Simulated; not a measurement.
## CrB-type ZrNi

Method: PBE, scalar-relativistic; collinear spin; PAW, 420 eV, Γ-centred 10×10×10 mesh, 0.05 eV Gaussian smearing. The datasets are the program's generated set soft_2.

```cif
data_structure
_symmetry_space_group_name_H-M 'P 1'
_symmetry_Int_Tables_number 1
_cell_length_a 5.2720
_cell_length_b 5.2720
_cell_length_c 4.0743
_cell_angle_alpha 90.000
_cell_angle_beta 90.000
_cell_angle_gamma 143.601
_cell_volume 67.20
loop_
_atom_site_label
_atom_site_type_symbol
_atom_site_fract_x
_atom_site_fract_y
_atom_site_fract_z
_atom_site_occupancy
Zr1 Zr 0.86127 0.13873 0.25000 1
Zr2 Zr 0.13873 0.86127 0.75000 1
Ni1 Ni 0.58328 0.41672 0.25000 1
Ni2 Ni 0.41672 0.58328 0.75000 1
```

The start was a prototype's sites filled with these elements; the Crystallography Open Database holds the compound in this structure.

Magnetic state: non-magnetic, site spin moments none.

**Question.** Which orbitals carry the states at the Fermi level, and how many states are there?

**Answer.** Within 0.1 eV of it: Zr 4d 68 %, Ni 3d 22 % (shares among the projected shells; no valence p shell of Zr is among them; no valence p shell of Ni is among them). The density of states at the Fermi level is about 2.6 states/eV per cell, averaged over 0.3 eV.

Density of states (tetrahedra, averaged over 0.4 eV; states/eV per cell of 4 atoms; energy in eV from the Fermi level; projections on Löwdin-orthogonalised atomic orbitals, summed over sites):

```tsv
E	total	Ni 3d up	Ni 3d down	Zr 4d up	Zr 4d down	Zr 5s
-6.85	0.1	0.0	0.0	0.0	0.0	0.1
-6.45	0.3	0.0	0.0	0.0	0.0	0.1
-6.05	0.4	0.0	0.0	0.0	0.0	0.2
-5.65	0.5	0.0	0.0	0.0	0.0	0.2
-5.25	0.6	0.0	0.0	0.0	0.0	0.3
-4.85	0.9	0.0	0.0	0.1	0.1	0.3
-4.45	1.8	0.1	0.1	0.3	0.3	0.3
-4.05	2.2	0.2	0.2	0.4	0.4	0.3
-3.65	3.6	0.7	0.7	0.7	0.7	0.4
-3.25	7.6	2.4	2.4	1.0	1.0	0.5
-2.85	7.7	2.9	2.9	0.7	0.7	0.2
-2.45	11.2	4.6	4.6	0.7	0.7	0.2
-2.05	10.0	4.0	4.0	0.7	0.7	0.1
-1.65	12.1	5.1	5.1	0.6	0.6	0.2
-1.25	2.5	0.7	0.7	0.3	0.3	0.1
-0.85	3.3	0.5	0.5	0.8	0.8	0.3
-0.45	3.5	0.4	0.4	1.0	1.0	0.2
-0.05	2.8	0.3	0.3	0.9	0.9	0.1
0.35	4.7	0.6	0.6	1.5	1.5	0.1
0.75	4.5	0.5	0.5	1.4	1.4	0.1
1.15	4.4	0.4	0.4	1.5	1.5	0.1
1.55	2.7	0.2	0.2	1.0	1.0	0.1
1.95	2.0	0.1	0.1	0.8	0.8	0.1
2.35	3.4	0.2	0.2	1.3	1.3	0.1
2.75	3.1	0.1	0.1	1.3	1.3	0.1
3.15	3.9	0.2	0.2	1.7	1.7	0.1
3.55	3.8	0.1	0.1	1.6	1.6	0.1
3.95	3.1	0.1	0.1	1.3	1.3	0.1
4.35	1.7	0.0	0.0	0.6	0.6	0.1
4.75	1.5	0.0	0.0	0.4	0.4	0.2
5.15	1.4	0.0	0.0	0.3	0.3	0.3
5.55	2.3	0.0	0.0	0.5	0.5	0.5
5.95	1.4	0.0	0.0	0.2	0.2	0.2
```

Time and hardware: the run behind this (4 atoms in its input, 2 SCF iterations) took 2.1 min (wall time) on 2 threads of Intel Xeon Platinum 8175M (Skylake/Cascade Lake), with a peak memory of 2 GiB. The command was `dft run input.yaml --threads 2 --pin off --max-ram 2662MiB --backend cpu --events-out ev --progress --plain --runs-dir out`. The host was shared, and the program was a development build.
